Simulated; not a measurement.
# Is this structure of CdHgO4 stable?

Atoms and cell were relaxed at zero pressure (-12.3 % in volume from the start). The relaxed cell:

```
O Cd Hg
1.0
     0.00000    5.93746    0.00000
     6.11493   -2.96873    0.24341
     1.91151    0.00000   -4.20495
O Cd Hg
8 2 2
Direct
  0.17037 0.24468 0.94985
  0.92569 0.75532 0.55015
  0.82963 0.75532 0.05015
  0.07431 0.24468 0.44985
  0.57430 0.24468 0.30544
  0.32962 0.75532 0.19456
  0.42570 0.75532 0.69456
  0.67038 0.24468 0.80544
  0.25001 0.00000 0.75000
  0.74999 0.00000 0.25000
  0.50000 0.50000 0.00000
  0.00000 0.50000 0.50000
```

Space group Ibam (No. 72); conventional cell a = 4.619 Å, b = 5.937 Å, c = 11.335 Å, α = 90.00°, β = 90.00°, γ = 90.00°.

Computed with plane-wave PAW DFT: PBE, 420 eV cutoff, 4×4×4 Γ-centred mesh, fermi-dirac occupations of width 0.050 eV. Spin: none; no U, no spin-orbit coupling.

Task: Where does it lie against the elements?

Result: 0.146 eV an atom at 0 K against the elements' lowest computed crystals and the free molecules of gases, with no empirical correction.

Task: Is it stable against splitting into other phases?

Result: Among the phases that we computed and relaxed alike, the lowest mixture with other formulas is 33 % O$_{2}$ + 67 % CdHgO$_{2}$ (shares of atoms). The cell lies 613 meV an atom above it, so it would gain by splitting into them.

The start was: a known structure type with other elements put in, at an estimated volume. An invented cell need not be a known compound.

Caveats: differences under 20 meV an atom lie within the error of meshes and cutoff; the k mesh is coarse if the cell is a metal; the relaxation keeps the start's symmetry, so a distorted cell may lie lower; a metal without spin among anions, where moments or a distortion may lower the energy; no spin-orbit coupling, which can move compounds of heavy elements by tens of meV.

Timing: the run behind this (12 atoms in its input) needed 11 min of wall time on 2 threads of Arm Neoverse N1, with a peak memory of 0.66 GiB. Launch command: `dft run input.yaml --threads 2 --pin off --max-ram 2560MiB --backend cpu --events-out ev --progress --plain --runs-dir out`. The host was shared, and the program was a development build.
